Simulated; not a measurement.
**Li3LaTe, before and after**

The cell of Li3LaTe is invented: random cell by space group and Wyckoff sites (P4/mmm, No. 123). Lengths were set from tabulated atomic sizes, so they are only a guess.

start:

Space group P4/mmm (No. 123). a = 4.162 Å, b = 4.162 Å, c = 6.133 Å, α = 90.00°, β = 90.00°, γ = 90.00°
```json
{"atom": "Li", "site": "2h", "symmetry": "4mm", "x": "0.5000", "y": "0.5000", "z": "0.1816"}
{"atom": "Li", "site": "1b", "symmetry": "4/mmm", "x": "0.0000", "y": "0.0000", "z": "0.5000"}
{"atom": "La", "site": "1a", "symmetry": "4/mmm", "x": "0.0000", "y": "0.0000", "z": "0.0000"}
{"atom": "Te", "site": "1d", "symmetry": "4/mmm", "x": "0.5000", "y": "0.5000", "z": "0.5000"}
```

These are results of an electronic-structure code, DFT PBE, scalar-relativistic, plane waves, PAW, not measurements. Cutoff 420 eV, Gaussian smearing, Γ-centred meshes. Cell and atoms relax first on a coarse mesh and then on a finer one. In between, the cell is made exact in the group found at 0.06 Å. In metals the finer mesh still leaves noise of several meV/atom or more. The steps can't lower the symmetry of their start. No spin polarisation.

end:

Space group P4/mmm (No. 123). a = 3.825 Å, b = 3.825 Å, c = 10.594 Å, α = 90.00°, β = 90.00°, γ = 90.00°
```csv
atom,site,symmetry,x,y,z
Li,2h,4mm,0.5000,0.5000,0.2497
Li,1b,4/mmm,0.0000,0.0000,0.5000
La,1a,4/mmm,0.0000,0.0000,0.0000
Te,1d,4/mmm,0.5000,0.5000,0.5000
```

The symmetry stays P4/mmm (No. 123). The volume per atom grows by 45.9 %, from 21.3 to 31.0 Å³. The shortest distance goes from 1.95 Å (Li–Te) to 2.65 Å (Li–Te). The ratio c/a of the conventional cell changes by a factor of 1.88. The energy falls by about 0.74 eV/atom (the start's value is from the coarse mesh).

| Property | Result |
| --- | --- |
| Volume per atom | 31.01 Å³ |
| Density | 3.08 g/cm³ |
| Formation energy | −0.21 eV/atom |
| Gap on the 10×10×4 mesh of the 5-atom cell | 0 eV (a metal) |

Formation energies are uncorrected and refer to the elements' standard structures at the same level.

The last run used Gaussian smearing of 0.10 eV. Spin–orbit coupling, which can matter for Te, is left out. The reference form of Te is held partly by dispersion forces, which this level lacks. A structure relaxed within its symmetry needn't be a true minimum. In all, the 3 runs took 2.9 min on 1 thread of AMD EPYC 7R43 64-Core Processor (Zen 3) (shared host). Another cell of Li3LaTe relaxed alike, in I4mm, lies 0.37 eV/atom lower, so this cell isn't the stable form at this level.
